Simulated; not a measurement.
Strain and the gap of CsI (h-MgO type)

CsI built on the h-MgO prototype, relaxed with r2SCAN in a plane-wave code. It is hexagonal, P6_3/mmc (No. 194); conventional cell a = 6.635 Å, c = 7.731 Å, 73.70 Å³ an atom. Around Cs lie 5 I at 3.83–3.87 Å; around I lie 5 Cs at 3.83–3.87 Å.

The axes x, y and z are those of this cell:
```
CELL_PARAMETERS angstrom
6.63525 0.00000 0.00000
-3.31763 5.74630 0.00000
0.00000 0.00000 7.73144
ATOMIC_POSITIONS crystal
Cs 0.33333 0.66667 0.25000
Cs 0.66667 0.33333 0.75000
I 0.66667 0.33333 0.25000
I 0.33333 0.66667 0.75000
```

Unstrained: With PBE the gap is 3.740 eV and direct, at Γ. With r2SCAN the gap is 4.313 eV and direct, at Γ. Meshes: PBE 6×6×4, r2SCAN 6×6×4. Strains are changes of length per length. After each strain the atoms were relaxed again with r2SCAN within the symmetry that the strain leaves, so tilts or polar shifts that break it weren't tested; points keep the names that they have in the unstrained zone. The calculation is spin-unpolarised, and the structure need not be a phase that has been made.

Changes of the least gap in eV (an overlap counts as a negative gap):
```tsv
strain	volume change (%)	space group	PBE	r2SCAN	energy rise, r2SCAN (meV/atom)
uniaxial +1.52 % along x	+1.5	Cmcm	-0.023	-0.018	0.4
```

Uniaxial +1.52 % along x, other directions held. r2SCAN: the gap goes from 4.313 to 4.295 eV (-0.018 eV). Stress change with r2SCAN, compression positive: xx -0.14, yy -0.12, zz -0.03 GPa.

Spin-orbit coupling is left out, which matters wherever the heavy atoms make up the band edges.

Timing: 7 timed runs behind this (inputs of 4 atoms) took 14 s to 2.4 min of wall time each (median 32 s), on 2 to 4 threads (processor not recorded). For example: PBE single point, 14 s on 4 threads; PBE band structure, 24 s on 2 threads; r2SCAN single point (2 runs), 28 to 32 s each on 2 to 4 threads; PBE relaxation, 42 s on 2 threads; r2SCAN relaxation, 65 s on 2 threads. The times give a sense of scale, and aren't a controlled comparison. The program was a development build.
